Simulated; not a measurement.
CdTiO3 in the cubic perovskite structure at its r2SCAN geometry, run in a PAW code at 3 levels of theory. No spin polarisation and no zero-point or thermal motion; the cell was built from a prototype and may be hypothetical.

The LDA input:
```yaml
crystal:
  lattice:
    - [3.8436752081, 0.0, 0.0]
    - [0.0, 3.8436752081, 0.0]
    - [0.0, 0.0, 3.8436752081]
  atoms:
    - { symbol: Cd, position: [0.0, 0.0, 0.0] }
    - { symbol: Ti, position: [0.5, 0.5, 0.5] }
    - { symbol: O, position: [0.5, 0.5, 0.0] }
    - { symbol: O, position: [0.5, 0.0, 0.5] }
    - { symbol: O, position: [0.0, 0.5, 0.5] }
kpoints:
  mp_grid: { grid: [6, 6, 6] }
  band_path:
    path:
      - [0.0, 0.0, 0.0]
      - [0.0, 0.5, 0.0]
      - [0.5, 0.5, 0.0]
      - [0.5, 0.5, 0.5]
      - [0.0, 0.5, 0.5]
    npoints: 1
hamiltonian:
  xc: lda
scf:
  occupations: { method: fermi_dirac, width: 0.02 }
  n_extra_bands: 5
output:
  forces: true
  stress: true
  eigenvalues: true
```

Main results, then, where recorded, the levels near the gap in eV from the Fermi energy (columns number the bands from 0), one row a point of the path (Γ, X, M, R, M):
```
Crystal: 5 atoms, lattice volume = 56.786 Å³
Symmetry: 48 space group operations
Space group: Pm-3m (ITA 221)
```
```
Basis set: ecut = 420 eV, 1141 PW (Γ)
Bands: 30, of which v1, the nominal top of the filled ones, is band 25 counted from 1 (24 counted from 0)
k-points: 20 of 216
Free energy (F): -12237.007195 eV
Internal energy: -12237.006587 eV  (E = F + TS)
E sigma→0 (E₀):  -12237.006891 eV
Entropy (-TS):   -0.000608 eV (-0.122 meV/atom)
Fermi energy:    10.772210 eV
--- Stress (GPa, compression-positive) ---
       -6.850579       0.000000       0.000000
        0.000000      -6.850579       0.000000
        0.000000       0.000000      -6.850579
  P = ⅓ Tr σ = -6.8506 GPa (-68.506 kbar)
```
```tsv
band_20	band_21	band_22	band_23	band_24	band_25	band_26	band_27
-1.325	-1.325	-0.680	-0.680	-0.680	-0.158	1.942	1.942
-2.393	-2.393	-1.328	-0.681	-0.681	1.923	3.687	3.821
-2.611	-2.349	-2.349	-1.842	-0.031	3.121	3.844	3.844
-4.548	-4.548	-0.113	-0.113	-0.113	0.920	4.374	4.374
-2.611	-2.349	-2.349	-1.842	-0.031	3.121	3.844	3.844
```

LDA gives no gap: the lowest nominally empty band dips 0.13 eV below the top of the last filled one (its bottom at Γ, the top at M), so the cell is a metal or semimetal at this level.

Problem. Another run on the same cell gave
```
Basis set: ecut = 500 eV, 1419 PW (Γ)
Bands: 30, of which v1, the nominal top of the filled ones, is band 25 counted from 1 (24 counted from 0)
k-points: 20 of 216
Free energy (F): -12482.246719 eV
Fermi energy:    11.179380 eV
--- Stress (GPa, compression-positive) ---
        0.037071       0.000000       0.000000
        0.000000       0.037071       0.000000
        0.000000       0.000000       0.037071
  P = ⅓ Tr σ = 0.0371 GPa (0.371 kbar)
```
```tsv
band_20	band_21	band_22	band_23	band_24	band_25	band_26	band_27
-1.661	-1.661	-1.007	-1.007	-1.007	0.300	2.108	2.108
-2.785	-2.785	-1.684	-1.020	-1.020	2.097	3.932	3.932
-2.888	-2.664	-2.664	-2.203	-0.335	3.550	3.955	3.955
-4.979	-4.979	-0.414	-0.414	-0.414	1.524	4.513	4.513
-2.888	-2.664	-2.664	-2.203	-0.335	3.550	3.955	3.955
```
Which level of theory and mesh gave it?

Solution. It is r2SCAN, on 6×6×6; the blocks that differ from the first input, but for the band path:
```yaml
hamiltonian:
  xc: r2scan
```
r2SCAN gives an indirect gap of 0.64 eV, from M to Γ; the least direct gap is 1.31 eV at Γ. The mean stress is close to zero (0.04 GPa).

PBE0. Against the first input these blocks differ (the band path and keys that only write files left aside):
```yaml
kpoints:
  mp_grid: { grid: [4, 4, 4] }
hamiltonian:
  xc: pbe0
scf:
  occupations: { method: fixed }
  n_extra_bands: 5
```

```
Basis set: ecut = 420 eV, 1141 PW (Γ)
Bands: 30, of which v1, the nominal top of the filled ones, is band 25 counted from 1 (24 counted from 0)
k-points: 10 of 64
Exchange kernel: α = 0.2500, full range, Wigner–Seitz truncation, v(0) = 8101.3281 eV·Å³, q-mesh 4×4×4
hybrid outer 1: dexx = +5.543e-2 eV, tail = 1.52e-4 eV
hybrid outer 2: dexx = +2.758e-6 eV, tail = 9.63e-8 eV, Δε = 6.65e-3 eV
hybrid outer 3: dexx = +5.428e-9 eV, tail = 2.56e-9 eV, Δε = 1.79e-4 eV, ΔF = 6.74e-27 eV/Å
Free energy (F): -12461.940870 eV
Fermi energy:    9.840639 eV
--- Stress (GPa, compression-positive) ---
       -1.625291       0.000000       0.000000
        0.000000      -1.625291       0.000000
        0.000000       0.000000      -1.625291
  P = ⅓ Tr σ = -1.6253 GPa (-16.253 kbar)
```
```tsv
band_20	band_21	band_22	band_23	band_24	band_25	band_26	band_27
-1.395	-1.395	-0.715	-0.715	-0.715	2.204	4.270	4.270
-2.727	-2.727	-1.455	-0.718	-0.718	4.261	6.290	6.326
-2.738	-2.493	-2.493	-2.121	0.000	5.846	6.353	6.353
-5.040	-5.040	-0.087	-0.087	-0.087	3.556	7.010	7.010
-2.738	-2.493	-2.493	-2.121	0.000	5.846	6.353	6.353
```

With PBE0 the valence top lies at M and the conduction bottom at Γ, 2.20 eV higher; the smallest vertical gap, at Γ, is 2.92 eV. The mean pressure is -1.6 GPa (compression positive), so PBE0 would shrink the cell's volume. The stress of a hybrid is loosely converged here.

The hybrids run on coarser meshes, which limits their stresses and small splittings of levels.

Totals of different functionals can't be compared.

The runs are scalar-relativistic, without spin-orbit coupling.

Where bands overlap, v1 and c1 are numbered by the electron count and aren't everywhere filled or empty.

The meshes of the hybrids are coarse, so their gaps aren't converged to the digits shown.

Wall time of the runs with 5 atoms in the input: LDA single point, 0.98 s on 2 threads; PBE band structure, 1.4 s on 2 threads; r2SCAN single point, 2.6 s on 2 threads; r2SCAN relaxation, 6.2 s on 2 threads; PBE relaxation, 6.3 s on 2 threads; PBE0 single point, 68 s on one NVIDIA H100 GPU, with 2 threads. They ran on 2 threads of AMD EPYC 7R13 (Zen 3), plus one NVIDIA H100 GPU for one of the runs. The times give a sense of scale, and aren't a controlled comparison. The hosts were shared, and the program was a development build.
